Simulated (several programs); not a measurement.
## LaSb (honeycomb monolayer) from semi-empirical methods to plane-wave DFT

LaSb (honeycomb monolayer), relaxed with r2SCAN in the unnamed code, was computed with several methods. In-plane lattice: a = 5.307 Å, b = 5.307 Å, γ = 120.0°; thickness between the outer nuclei 0.00 Å. Around La lie 3 Sb at 3.06 Å; around Sb lie 3 La at 3.06 Å. Values at 0 K without nuclear motion; spin polarisation is off, and the phase may be a hypothetical one.

```
CELL_PARAMETERS angstrom
5.30676 0.00000 0.00000
-2.65338 4.59579 0.00000
0.00000 0.00000 24.60000
ATOMIC_POSITIONS crystal
La 0.33333 0.66667 0.33333
Sb 0.66667 0.33333 0.33333
```
Two periodic directions, a and b.

Gaps and times are for a single point on this cell. Times are rough, from shared hosts (AMD EPYC 7R13 Processor; Arm Neoverse V2; NVIDIA H100 80GB HBM3). A dagger marks a closed or tiny gap in a crystal that DFT finds insulating: a failure of the method or a wrong SCF state. PM6 (MOPAC), PM7 (MOPAC), GFN1-xTB (tblite), GFN2-xTB (tblite) treat a cluster of cells at its zone centre, which samples few k points: where these miss a band edge, the gap comes out too large for that reason alone. Gaps from k meshes are read at a limited set of points (mesh, symmetry points, PBE's band edges), so each method's own least gap may be somewhat smaller. xTB and the PM methods were fitted mostly to molecules, and can miss a solid's gap by electronvolts. Times of the plane-wave ladder aren't listed, since it ran on unlike processors and cards. d marks a direct gap, i an indirect one (no mark: not told apart), a dash a value that wasn't computed or didn't pass its checks.

```csv
method,kind,gap (eV),atoms computed,processor time
GFN1-xTB (tblite),tight binding,0.00†,cluster,–
GFN2-xTB (tblite),tight binding,5.20,cluster,–
PM7 (MOPAC),semi-empirical,4.90,cluster,–
light PBE (260 eV and a coarse mesh),light plane-wave,1.41 i,2,2.8 s
PM6 (MOPAC),semi-empirical,4.34,cluster,–
LDA,semilocal,1.32 i,2,–
PBE,semilocal,1.41 i,2,–
PBE+SOC,semilocal,1.38 i,2,–
r2SCAN,semilocal,1.80 d,2,–
HSE06,hybrid,2.10 i,2,–
r2SCAN0,hybrid,2.92 i,2,–
PBE0,hybrid,2.77 i,2,–
LC-ωPBE,hybrid,6.43 i,2,–
HSE06+SOC,hybrid,1.98 d,2,–
```

Against HSE06 (2.10 eV) and with closed or daggered gaps left aside, the nearest gap at the points sampled is that of HSE06+SOC (-0.12 eV) and the farthest that of LC-ωPBE (+4.33 eV). HSE06 is only a yardstick of convenience, and nearness to it can be luck.

Runs without a result: GLLB-SC (GPAW) (single point), PBE/single zeta (GPAW) (single point).

Only the rows marked +SOC include spin-orbit coupling.
